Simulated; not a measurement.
The calculation used an electronic-structure code, DFT PBE, scalar-relativistic, plane waves, PAW. All cells share a 420 eV cutoff and Γ-centred k meshes spaced at most about 0.3 Å⁻¹ (about 0.25 or finer for metals, 2π included). No spin polarisation.

All energies are static (0 K, no zero-point motion).

Two relaxed structures of Ti₅Si₂Te:

A.

```
Ti Si Te
1.0
     6.73073   -3.81519    0.00000
     6.73073    3.81519    0.00000
     0.00000    0.00000    5.18320
Ti Si Te
10 4 2
Direct
  0.67118 0.67118 0.00000
  0.67118 0.67118 0.50000
  0.20658 0.79343 0.25000
  0.02441 0.25177 0.25000
  0.74823 0.97559 0.25000
  0.32882 0.32882 0.50000
  0.32882 0.32882 0.00000
  0.79343 0.20658 0.75000
  0.97559 0.74823 0.75000
  0.25177 0.02441 0.75000
  0.39609 0.99858 0.25000
  0.00142 0.60391 0.25000
  0.99858 0.39609 0.75000
  0.60391 0.00142 0.75000
  0.62898 0.37102 0.25000
  0.37102 0.62898 0.75000
```

B.

```
Ti Si Te
1.0
     2.11695    1.22222    9.27438
    -2.11695    1.22222    9.27438
     0.00000   -2.44444    9.27438
Ti Si Te
5 2 1
Cartesian
  0.0000 0.0000 13.9116
  0.0000 0.0000 11.0067
  0.0000 0.0000 16.8164
  0.0000 0.0000 5.7366
  0.0000 0.0000 22.0865
  0.0000 0.0000 3.0724
  0.0000 0.0000 24.7507
  0.0000 0.0000 0.0000
```

Question: Which would you expect to be lower, and how large is the difference?

Answer: A is lower, by 274 meV/atom. A has space group Cmcm (No. 63), 16.6 Å³/atom and no gap on its mesh; B has space group R-3m (No. 166), 18.0 Å³/atom and no gap. Counting Si or Te atoms around Ti (for each partner element, those within 1.25 times its shortest distance or 1.15 times the sum of covalent radii, where it is the nearest in units of that sum or under 1.3; a slash parts the counts of unlike sites), A has Ti 5/6 and B has Ti 4/6. The denser one is the lower, and pressure would at first widen the difference. In A, Ti on a site of symmetry 2 has 2 Ti at 2.59 Å, 4 Si at 2.66–2.67 Å, 2 Te at 2.82 Å, 2 Ti at 3.00 Å, 2 Ti at 3.25 Å and 2 Ti at 3.46 Å; Si has 9 Ti at 2.51–2.79 Å and 2 Si at 3.06 Å; around Te lie 8 Ti at 2.70–2.88 Å, 1 Ti at 3.22 Å and 2 Te at 3.25 Å; 2 more sites not described. In B, around Ti on a site of symmetry -3m lie 6 Ti at 2.68 Å, 6 Si at 2.90 Å and 2 Ti at 2.90 Å; Si is surrounded by 3 Ti at 2.49 Å, 7 Ti at 2.66–2.90 Å and 1 Te at 3.07 Å; Te is surrounded by 6 Ti at 3.00 Å and 2 Si at 3.07 Å; 2 more sites not described. Both come from invented guesses. The lowest form computed isn't among them: it has space group I4/mcm (No. 140), 16.5 Å³/atom and lies 74 meV/atom below the best shown.

Spin–orbit coupling, which can matter for Te, is left out. Cells relaxed within their symmetry can be saddle points. Some types were kept out of the candidates beforehand, so the set may lack a known form.
